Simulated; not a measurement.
All numbers below come from DFT PBE, scalar-relativistic, plane waves, PAW. Cutoff 420 eV, Γ-centred meshes of about 0.25 Å⁻¹ or finer for metals and 0.3 Å⁻¹ for insulators (2π included), Gaussian smearing. No spin polarisation.

This relaxed Mg3ZrN3 cell comes from a structure search over trial cells.

Space group Pm-3m (No. 221). a = 4.464 Å, b = 4.464 Å, c = 4.464 Å, α = 90.00°, β = 90.00°, γ = 90.00°
```json
{"atom": "Mg", "site": "3d", "symmetry": "4/mm.m", "x": "0.0000", "y": "0.5000", "z": "0.0000"}
{"atom": "Zr", "site": "1b", "symmetry": "m-3m", "x": "0.5000", "y": "0.5000", "z": "0.5000"}
{"atom": "N", "site": "3c", "symmetry": "4/mm.m", "x": "0.5000", "y": "0.0000", "z": "0.5000"}
```

Q: Does it survive phonon and random-displacement tests?

A: As far as tested, yes. The phonons on a 2×2×2 q mesh of the computed 7-atom cell show no imaginary mode. (Phonon run: 8×8×8 k mesh, Gaussian smearing of 0.10 eV.) After random moves of the atoms it relaxes back. The optical modes at Γ run from 142 to 518 cm⁻¹, and the highest mode on the mesh lies at 727 cm⁻¹. Mg is surrounded by 4 N at 2.23 Å, 4 Zr at 3.16 Å and 8 Mg at 3.16 Å; Zr is surrounded by 6 N at 2.23 Å and 12 Mg at 3.16 Å; around N lie 2 Zr at 2.23 Å and 4 Mg at 2.23 Å.

Phonons of metals hang on the k mesh and the smearing.

Wall-clock times, where recorded: PBE cell relaxation (7 atoms), 18 s on one thread; PBE phonon run, 7.1 min on 3 threads. They ran on Intel Xeon Platinum 8375C (Ice Lake). Launch command of the longer: `dft run input.yaml --threads 3 --pin off --max-ram 7680MiB --backend cpu --events-out ev --progress --plain --runs-dir out`. This isn't a like-for-like benchmark. The hosts were shared, and the program was a development build.
